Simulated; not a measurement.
**NiO, rocksalt type: two electronic states of one cell**

Aim: solve NiO, rocksalt type (a borrowed structure type, volume estimated) from each of its saved states, at one geometry and mesh, and see which is lowest and how they differ.

Program: an electronic-structure code. Level of theory: DFT, PBE, with U_eff = 5.37 eV on Ni d, plane waves, PAW. These are calculated values, not measurements.

### 1 The cell

It takes space group Fm-3m (No. 225, cubic). Conventional cell: a = 4.117 Å, b = 4.117 Å, c = 4.117 Å, α = 90.00°, β = 90.00°, γ = 90.00°. Around Ni (site symmetry m-3m) lie 6 O at 2.06 Å. O (site symmetry m-3m) is surrounded by 6 Ni at 2.06 Å.

Coordinates:

```
Ni O
1.0
     4.11694    2.05847    2.05847
     2.05847    4.11694    2.05847
     2.05847    2.05847    4.11694
Ni O
2 2
Direct
  0.00000 0.00000 0.00000
  0.50000 0.50000 0.50000
  0.25000 0.25000 0.25000
  0.75000 0.75000 0.75000
```

The states: A, Ni1 up, Ni2 up (collinear spin); B, Ni1 up, Ni2 down (collinear spin). Each run reads its own saved solution as saved_state.

### 2 State A: the run

The input, input.yaml:

```yaml
crystal:
  lattice:
    - [4.11693583, 2.05846792, 2.05846792]
    - [2.05846792, 4.11693583, 2.05846792]
    - [2.05846792, 2.05846792, 4.11693583]
  atoms:
    - { symbol: Ni, position: [0.0, 0.0, 0.0], spin: 2.0 }
    - { symbol: Ni, position: [0.5, 0.5, 0.5], spin: 2.0 }
    - { symbol: O, position: [0.25, 0.25, 0.25] }
    - { symbol: O, position: [0.75, 0.75, 0.75] }
kpoints:
  mp_grid: { grid: [7, 7, 7], shift: [0, 0, 0] }
magnetization:
  spin_polarized: true
scf:
  occupations: { method: fermi_dirac }
  lower_state_search: "off"
  max_iter: 200
hamiltonian:
  pseudopotentials: { kind: paw }
  xc: pbe
  hubbard:
    projectors: all-electron-ortho-atomic
    sites: [{ species: Ni, l: d, u_eff: 5.37 }]
basis:
  ecutwfc: 420
  fft_grid_basis: typed
output:
  forces: true
  stress: true
  eigenvalues: true
  bader: true
  populations: true
  elf: true
  write_potential: true
  volumetric_format: npy
  dos:
    e_range: [-12, 8]
    de: 0.05
    projected: { site_lists: { Ni: [Ni], O: [O] } }
checkpoint:
  read: saved_state
```

### 4 Run from state B

Edit input.yaml of step 2 so:

```diff
@@ -7,3 +7,3 @@
     - { symbol: Ni, position: [0.0, 0.0, 0.0], spin: 2.0 }
-    - { symbol: Ni, position: [0.5, 0.5, 0.5], spin: 2.0 }
+    - { symbol: Ni, position: [0.5, 0.5, 0.5], spin: -2.0 }
     - { symbol: O, position: [0.25, 0.25, 0.25] }
@@ -12,2 +12,13 @@
   mp_grid: { grid: [7, 7, 7], shift: [0, 0, 0] }
+  band_path:
+    path:
+      - [0.0, 0.0, 0.0]
+      - [0.5, 1.0, 0.5]
+      - [0.875, 1.25, 0.875]
+      - [1.125, 1.125, 0.75]
+      - [0.0, 0.0, 0.0]
+      - [1.0, 1.0, 1.0]
+      - [1.0, 1.25, 0.75]
+      - [0.5, 1.0, 0.5]
+    npoints: 8
 magnetization:
```

(Steps that only read results are left out.)

Q: Predict the outcome of this session. Wanted: for each run, free energy; largest site moment; size of the net moment; gap; pressure; largest force.

**Answer**, as computed:

```tsv
state	free energy (meV/atom)	largest site moment (μB)	size of the net moment (μB/cell)	gap (eV)	pressure (GPa)	largest force (eV/Å)	SCF cycles
A	65.7	1.70	4.00	1.73	23.9	0.00	8
B	0.0	1.63	0.00	3.24	20.3	0.00	10
```

**Reading.** State B lies lowest, 65.7 meV per atom under state A. Gaps that take in a band path and gaps read on the mesh alone aren't sampled alike. At the same volume their pressures differ by 3.6 GPa. Every run converged, so convergence alone does not show that a state is the lowest.

Limits of this run: gaps of Fe, Co and Ni magnets can come out low on these datasets.

Cost: of two timed runs behind this (inputs of 4 atoms), the shorter took 45 s of wall time and the longer 53 s, on one thread (processor not recorded). The program was a development build.
